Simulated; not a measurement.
The numbers come from plane-wave PAW DFT: PBE, no spin polarisation, 420 eV, 4×4×5 Γ-centred k points, fermi-dirac occupations (width 0.0148 eV). Nothing was relaxed.

Computed maps in the lattice plane spanned by a (left to right, 7.38 Å, 22 points from zero) and c (bottom to top, 6.09 Å, 18 points from zero), 78° apart, at height 0.003 along b. The fields are smooth PAW ones with compensation charges, not the true ones near nuclei.

Valence density. Digits on a logarithmic scale: 0 up to 0.03 e/Å³, each further digit a factor of 1.6, 9 from 1.3 e/Å³ up:
```
4467888874200246787765
6567888875200124566666
7766788764200002345677
6766666653200000123577
6765444432100000012567
7764322221000000002457
6654210000000000001345
4443100000000000001234
3332100000000000001233
4432100000000000001244
6543100000000000012356
7754200000000112223467
6765310000001234444567
6775421000001356665567
7776543210002467887667
6666665421002468888765
4567887642102468888764
3467888763101357888764
```

ELF. Ten even steps from '0' (0.00) to '9' (0.89):
```
2259746997300489999753
7558967998300157876678
8976899997300013433699
0795589986200000012793
0496246764100000002784
8886112431000000001489
8864100000000000000136
2221000000000000000001
0000000000000000000000
2100000000000000000122
7631000000000000001367
8884100000000133211588
0487200000001367642594
0397210000002689985597
8996334320003799998679
8876678751003799879856
2357999984002799758962
0159879996101699988961
```

Problem. The cell is CsBBr₂. Which atoms lie within 0.2 Å of this plane, and where (fractions of a and c)?

Solution. B at (1.00, 0.75), B at (0.00, 0.25). The whole cell:
```
CELL_PARAMETERS angstrom
3.83244 6.30330 0.00000
3.83244 -6.30330 0.00000
2.38085 0.00000 -5.60892
ATOMIC_POSITIONS crystal
B 0.99670 0.00330 0.75000
B 0.00330 0.99670 0.25000
Cs 0.35470 0.64530 0.75000
Cs 0.64530 0.35470 0.25000
Br 0.28000 0.08000 0.90800
Br 0.92000 0.72000 0.59200
Br 0.72000 0.92000 0.09200
Br 0.08000 0.28000 0.40800
```

Origin: a known structure type with other elements, at an estimated volume, so it need not be a known compound.

The run behind this (8 atoms in its input) needed 2.4 min of wall time on one thread (processor not recorded). The program was a development build.
